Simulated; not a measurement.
Geometry optimisation: input, command and trajectory.

```yaml
crystal:
  lattice:
    - [3.4376202656, -3.745537789, 0.0]
    - [3.4376202656, 3.745537789, 0.0]
    - [-0.6805466641, 0.0, 8.1084991519]
  atoms:
    - { symbol: Ba, position: [0.1928535806, 0.1928535806, 0.3333333333] }
    - { symbol: Ba, position: [0.8071464194, 0.8071464194, 0.6666666667] }
    - { symbol: Pb, position: [0.6666666667, 0.6666666667, 0.3333333333] }
    - { symbol: Pb, position: [0.3333333333, 0.3333333333, 0.6666666667] }
basis:
  ecutwfc: 420
kpoints:
  mp_grid: { grid: [4, 4, 2] }
hamiltonian:
  xc: pbe
scf:
  occupations: { method: gaussian, width: 0.1 }
  lower_state_search: "off"
output:
  forces: true
  stress: true
  eigenvalues: true
relax:
  adjacent_minimum: "off"
  f_tol: 0.04
  max_steps: 70
  cell: { stress_tol: 0.4 }
```

```bash
dft run input.yaml --threads 1 --pin off --max-ram 2560MiB --backend cpu --events-out ev --progress --plain --runs-dir out
```

Level of theory: DFT PBE, scalar-relativistic, plane waves, PAW.

Of 12 frames 10 are shown, positions in Å and forces in eV/Å; the SCF threshold varies from step to step. Steps run on the plane waves of an earlier cell, with a Pulay correction in the pressure. The basis is chosen afresh for the last frame, the zero of the energies, and at times for earlier ones too; energy and pressure step there, also at an unchanged geometry.

```xyz
4
Lattice="3.4376 -3.7455 0.0000 3.4376 3.7455 0.0000 -0.6805 0.0000 8.1085" Properties=species:S:1:pos:R:3:forces:R:3 pbc="T T T" step=1 free_energy_over_end_meV_per_atom=800.91 pressure_GPa=4.82
Ba    1.0991    0.0000    2.7028   -1.4485    0.0000   -3.5008
Ba    5.0956    0.0000    5.4057    1.4485    0.0000    3.5008
Pb    4.3566    0.0000    2.7028   -0.6743    0.0000   -2.7960
Pb    1.8380    0.0000    5.4057    0.6743    0.0000    2.7960
4
Lattice="3.4673 -3.7341 0.0282 3.4673 3.7341 0.0282 -0.6200 0.0000 8.2242" Properties=species:S:1:pos:R:3:forces:R:3 pbc="T T T" step=2 free_energy_over_end_meV_per_atom=413.05 pressure_GPa=1.19
Ba    1.0473    0.0000    2.5720   -0.6225    0.0000   -1.2159
Ba    5.2672    0.0000    5.7085    0.6225    0.0000    1.2159
Pb    4.3825    0.0000    2.6679   -0.3045    0.0000   -0.6162
Pb    1.9320    0.0000    5.6126    0.3045    0.0000    0.6162
4
Lattice="3.5056 -3.6938 0.1059 3.5056 3.6938 0.1059 -0.4442 0.0000 8.0940" Properties=species:S:1:pos:R:3:forces:R:3 pbc="T T T" step=3 free_energy_over_end_meV_per_atom=271.92 pressure_GPa=-0.01
Ba    1.0026    0.0000    2.3960   -0.2382    0.0000   -0.6427
Ba    5.5644    0.0000    5.9097    0.2382    0.0000    0.6427
Pb    4.4108    0.0000    2.7610   -0.2966    0.0000   -0.0635
Pb    2.1562    0.0000    5.5448    0.2966    0.0000    0.0635
4
Lattice="3.5387 -3.5784 0.3107 3.5387 3.5784 0.3107 0.0324 0.0000 7.6849" Properties=species:S:1:pos:R:3:forces:R:3 pbc="T T T" step=5 free_energy_over_end_meV_per_atom=130.85 pressure_GPa=-0.42
Ba    1.0447    0.0000    2.0485    0.1616    0.0000   -0.0907
Ba    6.0651    0.0000    6.2579   -0.1616    0.0000    0.0907
Pb    4.5009    0.0000    2.9972    0.1422    0.0000   -0.2868
Pb    2.6090    0.0000    5.3092   -0.1422    0.0000    0.2868
4
Lattice="3.5466 -3.5483 0.4099 3.5466 3.5483 0.4099 0.2648 0.0000 7.3973" Properties=species:S:1:pos:R:3:forces:R:3 pbc="T T T" step=6 free_energy_over_end_meV_per_atom=78.53 pressure_GPa=-0.30
Ba    1.1991    0.0000    1.9461    0.2057    0.0000   -0.1474
Ba    6.1590    0.0000    6.2712   -0.2057    0.0000    0.1474
Pb    4.6514    0.0000    2.9648    0.0695    0.0000   -0.2450
Pb    2.7067    0.0000    5.2524   -0.0695    0.0000    0.2450
4
Lattice="3.5576 -3.5175 0.5221 3.5576 3.5175 0.5221 0.5271 0.0000 7.1451" Properties=species:S:1:pos:R:3:forces:R:3 pbc="T T T" step=7 free_energy_over_end_meV_per_atom=34.87 pressure_GPa=0.14
Ba    1.3389    0.0000    1.8541    0.2431    0.0000   -0.1111
Ba    6.3035    0.0000    6.3351   -0.2431    0.0000    0.1111
Pb    4.7949    0.0000    2.9869    0.1025    0.0000   -0.2970
Pb    2.8475    0.0000    5.2024   -0.1025    0.0000    0.2970
4
Lattice="3.5768 -3.5272 0.6355 3.5768 3.5272 0.6355 0.7908 0.0000 6.8894" Properties=species:S:1:pos:R:3:forces:R:3 pbc="T T T" step=8 free_energy_over_end_meV_per_atom=10.32 pressure_GPa=0.76
Ba    1.5360    0.0000    1.7955    0.0814    0.0000    0.0882
Ba    6.4085    0.0000    6.3649   -0.0814    0.0000   -0.0882
Pb    4.9684    0.0000    2.9846   -0.0044    0.0000   -0.0229
Pb    2.9761    0.0000    5.1758    0.0044    0.0000    0.0229
4
Lattice="3.5621 -3.5917 0.6909 3.5621 3.5917 0.6909 0.9245 0.0000 7.0568" Properties=species:S:1:pos:R:3:forces:R:3 pbc="T T T" step=10 free_energy_over_end_meV_per_atom=1.68 pressure_GPa=-0.02
Ba    1.6273    0.0000    1.8929    0.0218    0.0000   -0.0055
Ba    6.4214    0.0000    6.5457   -0.0218    0.0000    0.0055
Pb    5.0275    0.0000    3.1076    0.0403    0.0000    0.0152
Pb    3.0211    0.0000    5.3310   -0.0403    0.0000   -0.0152
4
Lattice="3.5540 -3.5945 0.6947 3.5540 3.5945 0.6947 0.9349 0.0000 7.0762" Properties=species:S:1:pos:R:3:forces:R:3 pbc="T T T" step=11 free_energy_over_end_meV_per_atom=1.18 pressure_GPa=-0.05
Ba    1.6505    0.0000    1.8912   -0.0161    0.0000    0.0150
Ba    6.3923    0.0000    6.5742    0.0161    0.0000   -0.0150
Pb    5.0498    0.0000    3.1385    0.0087    0.0000   -0.0022
Pb    2.9931    0.0000    5.3270   -0.0087    0.0000    0.0022
4
Lattice="3.5540 -3.5945 0.6947 3.5540 3.5945 0.6947 0.9349 0.0000 7.0762" Properties=species:S:1:pos:R:3:forces:R:3 pbc="T T T" step=12 free_energy_over_end_meV_per_atom=0.00 pressure_GPa=0.01
Ba    1.6505    0.0000    1.8912   -0.0160    0.0000    0.0151
Ba    6.3923    0.0000    6.5742    0.0160    0.0000   -0.0151
Pb    5.0498    0.0000    3.1385    0.0083    0.0000   -0.0027
Pb    2.9931    0.0000    5.3270   -0.0083    0.0000    0.0027
```

The start is a random arrangement. At the end the space group is C2/m (tolerance 0.05 Å).

The run took 26 s on 1 thread of AMD EPYC 9R45 96-Core Processor (Zen 5), on a shared host, peak memory 0.54 GiB.

The k mesh is coarse. Spin–orbit coupling is left out, which can shift energies with elements as heavy as these.